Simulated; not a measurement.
These are results of an electronic-structure code, DFT PBE, scalar-relativistic, plane waves, PAW, not measurements. All cells share a 420 eV cutoff and Γ-centred k meshes spaced at most about 0.3 Å⁻¹ (about 0.25 or finer for metals, 2π included). Spin is collinear in cells that carry moments; the others ran without spin or lost their moments.

Each guess is relaxed in cell and atoms at zero pressure, on a coarse mesh first where it starts far from rest and then on a converged one. The steps can't lower the symmetry of the start, but it can rise. Energies are static (0 K, no zero-point motion).

Two unrelaxed guesses for Sr2NbO2:

A.

```
CELL_PARAMETERS angstrom
-2.44857 2.44857 3.77828
2.44857 -2.44857 3.77828
2.44857 2.44857 -3.77828
ATOMIC_POSITIONS crystal
Sr 0.75000 0.25000 0.50000
Sr 0.25000 0.75000 0.50000
Nb 0.00000 0.00000 0.00000
O 0.50000 0.00000 0.50000
O 0.00000 0.50000 0.50000
```

B.

```
CELL_PARAMETERS angstrom
5.08523 0.00000 0.00000
-2.54261 4.40393 0.00000
0.00000 0.00000 5.23981
ATOMIC_POSITIONS crystal
Sr 0.33333 0.66667 0.00000
Sr 0.66667 0.33333 0.00000
Nb 0.00000 0.00000 0.00000
O 0.33333 0.66667 0.50000
O 0.66667 0.33333 0.50000
```

Problem. Do they relax into the same structure? If not, which is lower?

Solution. No. A ends lower, by 1.22 eV/atom. A: I4/mmm at 18.1 Å³/atom → I4/mmm at 19.4 Å³/atom; B: P6/mmm at 23.5 Å³/atom → P6/mmm at 40.0 Å³/atom. Counting O atoms around Nb and Sr (those within 1.25 times the shortest such distance or 1.15 times the sum of covalent radii, 1.27 where that leaves under three; the shortest distance is added where it exceeds 1.18 times the sum of covalent radii), the end of A has Sr 2, Nb 4 and the end of B has Sr 2, Nb 12 from 4.7 Å. End of A. Conventional cell: a = 4.405 Å, c = 9.993 Å. Sr has 2 O at 2.50 Å, 4 Sr at 3.11 Å and 4 Nb at 3.33 Å; Nb has 4 O at 2.20 Å and 8 Sr at 3.33 Å; O has 2 Nb at 2.20 Å and 2 Sr at 2.50 Å. End of B. Conventional cell: a = 7.285 Å, c = 4.349 Å. Sr has 2 O at 2.17 Å, 5 Sr at 4.21–4.35 Å and 3 Nb at 4.21 Å; Nb is surrounded by 6 Sr at 4.21 Å, 2 Nb at 4.35 Å and 12 O at 4.73 Å; O is surrounded by 2 Sr at 2.17 Å, 5 O at 4.21–4.35 Å, 6 Sr at 4.73 Å and 6 Nb at 4.73 Å.

Ends held by symmetry can be saddle points. Neither end is the lowest form computed: that has space group Cmmm (No. 65) and lies 0.65 eV/atom below the better end. In I4/mmm an odd number of electrons in the primitive cell allows no gap without spin; a larger cell or a magnetic state could open one. A magnetic state wasn't ruled out in cells without spin, among them I4/mmm. The magnetic state reached may not be the lowest. Some types were kept out of the candidates beforehand, so the set may lack a known form.
